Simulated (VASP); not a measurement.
## Mg$_{2}$Ge in VASP 6.6.1, single-point calculation

INCAR

```
LREAL = .FALSE.
NELM = 100
SIGMA = 0.02
NELMDL = -8
NSW = 0
ISIF = 2
EDIFF = 1E-7
NBANDS = 16
IBRION = -1
ISMEAR = -1
LWAVE = .FALSE.
PREC = Accurate
METAGGA = TPSS
LCHARG = .FALSE.
ENCUT = 520
LASPH = .TRUE.
```

KPOINTS

```
KPOINTS created by Atomic Simulation Environment
0
Gamma
8 8 8
0 0 0
```

POSCAR

```
Ge Mg
 1.0000000000000000
     0.0000000000000000    3.1831012375449625    3.1831012375449625
     3.1831012375449625   -0.0000000000000000    3.1831012375449625
     3.1831012375449625    3.1831012375449625   -0.0000000000000000
 Ge  Mg
   1   2
Cartesian
 -0.0000000000000000  0.0000000000000000  0.0000000000000000
  1.5915506187724813  1.5915506187724813  1.5915506187724813
  4.7746518563174440  4.7746518563174440  4.7746518563174440
```

The recommended PBE PAW datasets give the neutral cell 18 valence electrons.

Command

```
mpirun -np 1 vasp_std
```

OSZICAR

```
N       E                     dE             d eps       ncg     rms          rms(c)
DAV:   1     0.800102366543E+02    0.80010E+02   -0.10079E+04   936   0.218E+03
DAV:   2    -0.112697003703E+02   -0.91280E+02   -0.87976E+02   944   0.460E+02
DAV:   3    -0.253157760533E+02   -0.14046E+02   -0.13950E+02  1256   0.109E+02
DAV:   4    -0.257828797781E+02   -0.46710E+00   -0.46700E+00  1088   0.211E+01
DAV:   5    -0.257918194063E+02   -0.89396E-02   -0.89394E-02  1280   0.328E+00
DAV:   6    -0.257921126552E+02   -0.29325E-03   -0.29325E-03  1160   0.498E-01
DAV:   7    -0.257921272009E+02   -0.14546E-04   -0.14545E-04  1328   0.110E-01
DAV:   8    -0.257921278642E+02   -0.66332E-06   -0.66320E-06  1184   0.198E-02    0.430E+00
DAV:   9    -0.243049952276E+02    0.14871E+01   -0.62070E+00   928   0.343E+01    0.198E+00
DAV:  10    -0.242716115041E+02    0.33384E-01   -0.19711E-01  1248   0.320E+00    0.770E-01
DAV:  11    -0.242757558398E+02   -0.41443E-02   -0.26878E-02  1072   0.197E+00    0.295E-01
DAV:  12    -0.242764123373E+02   -0.65650E-03   -0.33731E-03  1224   0.702E-01    0.559E-02
DAV:  13    -0.242763507334E+02    0.61604E-04   -0.44913E-04  1176   0.347E-01    0.268E-02
DAV:  14    -0.242763759967E+02   -0.25263E-04   -0.49912E-05  1080   0.838E-02    0.838E-03
DAV:  15    -0.242763734454E+02    0.25513E-05   -0.10959E-05  1184   0.529E-02    0.675E-03
DAV:  16    -0.242763719124E+02    0.15330E-05   -0.15204E-06  1208   0.182E-02    0.143E-03
DAV:  17    -0.242763716556E+02    0.25677E-06   -0.20666E-07  1008   0.318E-03    0.301E-04
DAV:  18    -0.242763716978E+02   -0.42186E-07   -0.12812E-08   600   0.831E-04
   1 F= -.24276372E+02 E0= -.24276267E+02  d E =-.209829E-03
```

From OUTCAR

```
k-points           NKPTS =     29   k-points in BZ     NKDIM =     29   number of bands    NBANDS=     16

   NELECT =      18.0000    total number of electrons

   dimension x,y,z NGX =    36 NGY =   36 NGZ =   36
   dimension x,y,z NGXF=    72 NGYF=   72 NGZF=   72

  energy-cutoff  :      520.00
  volume of cell :       64.50
      direct lattice vectors                 reciprocal lattice vectors
     0.000000000  3.183101238  3.183101238    -0.157079515  0.157079515  0.157079515
     3.183101238  0.000000000  3.183101238     0.157079515 -0.157079515  0.157079515
     3.183101238  3.183101238  0.000000000     0.157079515  0.157079515 -0.157079515

 k-points in reciprocal lattice and weights: KPOINTS created by Atomic Simulation Env
   0.00000000  0.00000000  0.00000000       0.002
   0.12500000  0.00000000  0.00000000       0.016
   0.25000000  0.00000000  0.00000000       0.016
   0.37500000  0.00000000  0.00000000       0.016
   0.50000000  0.00000000  0.00000000       0.008
   0.12500000  0.12500000  0.00000000       0.012
   0.25000000  0.12500000  0.00000000       0.047
   0.37500000  0.12500000  0.00000000       0.047
   ...

 E-fermi :   3.5804

 k-point     1 :       0.0000    0.0000    0.0000
  band No.  band energies     occupation
      1     -20.3636      2.00000
      2     -20.3636      2.00000
      3     -20.3636      2.00000
      4     -20.3443      2.00000
      5     -20.3443      2.00000
      6      -6.3513      2.00000
      7       3.5465      1.69087
      8       3.5465      1.69057
      9       3.5465      1.69057
     10       4.7231      0.00000
     11       6.5707      0.00000
     12       6.5707      0.00000
     13       6.5707      0.00000
     14       9.8280      0.00000
     15       9.8280      0.00000
     16      10.1349      0.00000

 k-point     2 :       0.1250    0.0000    0.0000
  band No.  band energies     occupation
      1     -20.3626      2.00000
      2     -20.3626      2.00000
      3     -20.3626      2.00000
      4     -20.3434      2.00000
      5     -20.3434      2.00000
      6      -6.2198      2.00000
      7       2.2150      2.00000
      8       3.3962      1.99980
      9       3.3962      1.99980
     10       5.3544      0.00000
     11       6.8453      0.00000
     12       6.8453      0.00000
     13       7.0257      0.00000
     14       8.9891      0.00000
     15       8.9892      0.00000
     16      10.2096      0.00000

 k-point     3 :       0.2500    0.0000    0.0000
  band No.  band energies     occupation
      1     -20.3622      2.00000
      2     -20.3621      2.00000
      3     -20.3621      2.00000
      4     -20.3435      2.00000
      5     -20.3435      2.00000
      6      -5.8535      2.00000
      7       0.5389      2.00000
      8       3.1158      2.00000
      9       3.1159      2.00000
     10       5.1638      0.00000
     11       6.9701      0.00000
     12       6.9701      0.00000
     13       8.4102      0.00000
     14       8.9723      0.00000
     15       8.9723      0.00000
     16       9.6376      0.00000

 ...

  Total       -0.0533519     -0.0533519     -0.0533519      0.0000000      0.0000000     -0.0000000
  in kB       -1.3251925     -1.3251925     -1.3251925      0.0000000      0.0000000     -0.0000000
  external PRESSURE =      -1.3251925 kB  Pullay stress =       0.0000000 kB

 POSITION                                       TOTAL-FORCE (eV/Angst)
 -----------------------------------------------------------------------------------
      0.00000      0.00000      0.00000        -0.000000      0.000000     -0.000000
      1.59155      1.59155      1.59155        -0.000000     -0.000000      0.000000
      4.77465      4.77465      4.77465         0.000000     -0.000000      0.000000
 -----------------------------------------------------------------------------------
    total drift:                               -0.000000      0.000000     -0.000000

  FREE ENERGIE OF THE ION-ELECTRON SYSTEM (eV)
  ---------------------------------------------------
  free  energy   TOTEN  =       -24.2763716978 eV

  energy  without entropy=      -24.2761618688  energy(sigma->0) =      -24.27626678
```

It converged. Results: gap between bands v and c on the k mesh 0.07 eV; least direct gap on the k mesh 1.18 eV; pressure -0.1 GPa. Band v is the last that the valence electrons fill when counted band by band, and c is the next.

On sound settings PBE gives a gap of 0.14 eV on its mesh and a pressure of 1.2 GPa for the intended cell.

The run took about 1.9 min on one core of a shared host (Intel Xeon Platinum 8488C) and held 0.22 GiB at most.
